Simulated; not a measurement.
Relaxation path: GaAs (wurtzite type)

DFT, PBE, PAW with the program's default frozen-core files, scalar-relativistic; a Γ-centred 9×9×5 k mesh, Fermi–Dirac smearing of 0.1 eV, no spin polarisation. The run relaxes cell and atoms at a target pressure of 0 GPa.

Command: `dft run input.yaml --threads 1 --pin off --max-ram 3072MiB --backend cpu --events-out ev --progress --plain --runs-dir out` It took 42 s on 1 thread of Intel(R) Xeon(R) Platinum 8375C CPU @ 2.90GHz (Ice Lake), on a shared host, peak memory 0.43 GiB.

```yaml
crystal:
  lattice:
    - [4.102322322, 0.0, 0.0]
    - [-2.051161161, 3.5527153454, 0.0]
    - [0.0, 0.0, 6.6867853849]
  atoms:
    - { symbol: Ga, position: [0.3333333333, 0.6666666667, 0.0] }
    - { symbol: Ga, position: [0.6666666667, 0.3333333333, 0.5] }
    - { symbol: As, position: [0.3333333333, 0.6666666667, 0.376] }
    - { symbol: As, position: [0.6666666667, 0.3333333333, 0.876] }
kpoints:
  mp_grid: { grid: [9, 9, 5] }
scf:
  occupations: { method: fermi_dirac, width: 0.1 }
hamiltonian:
  xc: pbe
  pseudopotentials: { kind: paw }
output:
  forces: true
  stress: true
relax:
  f_tol: 0.005
  max_steps: 40
  cell: {}
```

Each step lists its free energy a cell above the last geometry, the pressure, the cell vectors (Å), and Cartesian positions (Å) with forces (eV/Å).

The first step:

```
step 1  dF = 15.96 meV  P = -1.52 GPa
  cell 4.1023 0.0000 0.0000  -2.0512 3.5527 0.0000  0.0000 0.0000 6.6868
  Ga 0.0000 2.3685 0.0000   0.0000 0.0000 0.0260
  Ga 2.0512 1.1842 3.3434   0.0000 0.0000 0.0260
  As 0.0000 2.3685 2.5142   0.0000 0.0000 -0.0260
  As 2.0512 1.1842 5.8576   0.0000 0.0000 -0.0260
```

Where does the relaxation end, and by which steps?

After 4 geometries, with conventional a, b, c = 4.050, 4.050, 6.676 Å, at 23.711 Å³/atom (-2.68 % against the start) in space group P6_3mc, with a shortest distance of 2.485 Å. The further steps:
```
step 2  dF = 1.25 meV  P = -0.20 GPa
  cell 4.0473 0.0000 0.0000  -2.0236 3.5050 0.0000  0.0000 0.0000 6.7069
  Ga 0.0000 2.3367 0.0119   0.0000 0.0000 -0.0559
  Ga 2.0236 1.1683 3.3654   0.0000 0.0000 -0.0559
  As 0.0000 2.3367 2.5098   0.0000 0.0000 0.0559
  As 2.0236 1.1683 5.8633   0.0000 0.0000 0.0559
step 3  dF = 0.00 meV  P = 0.02 GPa
  cell 4.0504 0.0000 0.0000  -2.0252 3.5078 0.0000  0.0000 0.0000 6.6732
  Ga 0.0000 2.3385 0.0065   0.0000 0.0000 -0.0055
  Ga 2.0252 1.1693 3.3432   0.0000 0.0000 -0.0055
  As 0.0000 2.3385 2.5026   0.0000 0.0000 0.0054
  As 2.0252 1.1693 5.8392   0.0000 0.0000 0.0054
step 4  dF = 0.00 meV  P = 0.00 GPa
  cell 4.0503 0.0000 0.0000  -2.0251 3.5076 0.0000  0.0000 0.0000 6.6758
  Ga 0.0000 2.3384 0.0064   0.0000 0.0000 -0.0008
  Ga 2.0251 1.1692 3.3444   0.0000 0.0000 -0.0008
  As 0.0000 2.3384 2.5037   0.0000 0.0000 0.0008
  As 2.0251 1.1692 5.8416   0.0000 0.0000 0.0008
step 5  dF = 0.52 meV  P = 0.00 GPa  (same geometry on a basis chosen anew; earlier energies don't compare to the last digit)
  cell 4.0503 0.0000 0.0000  -2.0251 3.5076 0.0000  0.0000 0.0000 6.6758
  Ga 0.0000 2.3384 0.0064   0.0000 0.0000 -0.0008
  Ga 2.0251 1.1692 3.3444   0.0000 0.0000 -0.0008
  As 0.0000 2.3384 2.5037   0.0000 0.0000 0.0008
  As 2.0251 1.1692 5.8416   0.0000 0.0000 0.0008
```
